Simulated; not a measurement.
Te started on an O site in rutile SiO2, 72 atoms, charge 0

All numbers come from an electronic-structure code (PAW, plane waves, no spin–orbit coupling) at the single k point (¼, ¼, ¼) without its symmetry partners. The atoms were relaxed with PBEsol in a fixed cell; other functionals are single points on those atoms unless said otherwise. The valence top and gap of the host come from its small cell on a dense mesh, with the band extrema sought between the mesh points, lined up by the mean potential, PBEsol gap 5.35 eV, HSE06 gap 7.50 eV, r²SCAN gap 6.36 eV.

Cell: a = 8.389 Å, b = 8.389 Å, c = 8.036 Å, α = 90.00°, β = 90.00°, γ = 90.00°.

Nearest atoms after relaxation, from the placed atom (for vacancies from the middle of the vacant sites): Si at 2.19 Å, Si at 2.23 Å, Si at 2.23 Å, O at 2.45 Å, O at 2.45 Å, O at 2.51 Å, O at 2.51 Å, O at 2.62 Å.

Chemical potentials μ are those of reference phases of the elements at zero temperature by the same functional (the usual solids, diamond for C, grey Sn, and the molecules H2, N2, O2, F2, Cl2, Br2 and S8).

| functional | E(defect) − E(host) − Σ nμ + q·E_VBM (eV) | monopole (eV) | alignment (eV) | formation energy at E_F = VBM (eV) | moment (μB) | wall time, shared host |
| --- | --- | --- | --- | --- | --- | --- |
| PBEsol | 16.65 | 0.00 | 0.00 | 16.65 | 0 (no spin) | 53 s on 7 threads of Neoverse-V2 (relaxation) |
| HSE06 | 17.10 | 0.00 | 0.00 | 17.10 | 0 (no spin) | 2.3 min on 7 threads of Neoverse-V2 |
| r²SCAN | 17.74 | 0.00 | 0.00 | 17.74 | 0 (no spin) | 24 s on 7 threads of Neoverse-V2 |

HSE06 one-electron levels near the gap (the ten most localised at most), from the host's valence top:

| level (eV) | spin | filling | atoms sharing it | element of the atom with most weight |
| --- | --- | --- | --- | --- |
| 0.00 | both | 2.00 | 41.3 | spread |
| 1.43 | both | 2.00 | 9.7 | Te |
| 1.92 | both | 2.00 | 7.7 | Te |
| 3.11 | both | 2.00 | 4.4 | Te |

r²SCAN one-electron levels near the gap (the ten most localised at most), from the host's valence top:

```tsv
level (eV)	spin	filling	atoms sharing it	element of the atom with most weight
0.01	both	2.00	41.2	spread
1.19	both	2.00	10.0	Te
1.63	both	2.00	8.1	Te
2.76	both	2.00	4.6	Te
```

All elements are taken at their own reference at once; growth conditions shift these energies, within the limits that competing phases set.

One k point and a cell of this size can leave errors of several tenths of an eV in such numbers.
